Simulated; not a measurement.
**Convergence notes, G0W0 on SiGe (ordering on diamond)**

SiGe as one 4-atom ordering (R-3m) on the diamond lattice, relaxed with r2SCAN; one-shot G0W0 without spin-orbit coupling. No spin polarisation. The prototype was imposed, so other structures may be more stable.

```
CELL_PARAMETERS angstrom
1.96200 1.13276 6.40034
-1.96200 1.13276 6.40034
0.00000 -2.26552 6.40034
ATOMIC_POSITIONS crystal
Si 0.43883 0.43883 0.43883
Ge 0.93597 0.93597 0.93597
Ge 0.06403 0.06403 0.06403
Si 0.56117 0.56117 0.56117
```

Gaps are read over the mesh points alone. G0W0 here is at a finite number of bands, screening cutoff and k mesh, not at the basis limit.
```
 start       potentials      frequency model   mesh  empty bands  screening cutoff (eV)  Kohn-Sham gap (eV)  G0W0 gap (eV)        rough cost
   PBE              PAW  contour deformation  4×4×4          138                     80                0.41           0.87  110 core-seconds
   PBE              PAW  contour deformation  4×4×4          321                    140                0.41           0.91    7 core-minutes
   PBE              PAW  contour deformation  4×4×4          589                    210                0.41           0.92   28 core-minutes
 HSE06              PAW  contour deformation  4×4×4          321                    140                1.01           1.14   15 core-minutes
   LDA              PAW  contour deformation  4×4×4          321                    140                0.29           0.85    7 core-minutes
r2SCAN              PAW  contour deformation  4×4×4          321                    140                0.64           1.04    9 core-minutes
   PBE              PAW     Godby-Needs pole  4×4×4          321                    140                0.41           0.91    7 core-minutes
   PBE              PAW  contour deformation  6×6×6          138                     80                0.41           0.87   16 core-minutes
   PBE  norm-conserving  contour deformation  4×4×4          321                    140                0.41           0.93   18 core-minutes
```

The quasiparticle gap on this mesh is 0.92 eV (Γ to F), against 0.41 eV from PBE: +0.51 eV. Renormalisation factors Z lie between 0.74 and 0.78.

Raising bands and cutoff together moves the gap by +0.04 eV (80 to 140 eV), then +0.01 eV (140 to 210 eV); the last step is small, which bounds nothing strictly. Starting from HSE06 (1.01 eV against PBE's 0.41 eV) gives 1.14 eV, +0.23 eV from G0W0@PBE at the same screening cutoff. Starting from LDA (0.29 eV against PBE's 0.41 eV) gives 0.85 eV, -0.06 eV from G0W0@PBE at the same screening cutoff. Starting from r2SCAN (0.64 eV against PBE's 0.41 eV) gives 1.04 eV, +0.13 eV from G0W0@PBE at the same screening cutoff. The Godby-Needs plasmon pole differs from contour deformation by 0.00 eV. A 6×6×6 mesh in place of 4×4×4 changes the opening over PBE by 0.00 eV (the gap on the mesh by 0.00 eV). Norm-conserving potentials (wave cutoff 1061 eV against 420 eV) shift the quasiparticle gap by +0.02 eV and the PBE gap by 0.00 eV. On these meshes the dielectric constant comes out too large, which adds an error that these runs don't bound. r2SCAN runs take a wave cutoff of 500 eV.

Hardware used for the timed runs behind this: 2 threads of Arm Neoverse V1. The hosts were shared with other jobs. The program was a development build.
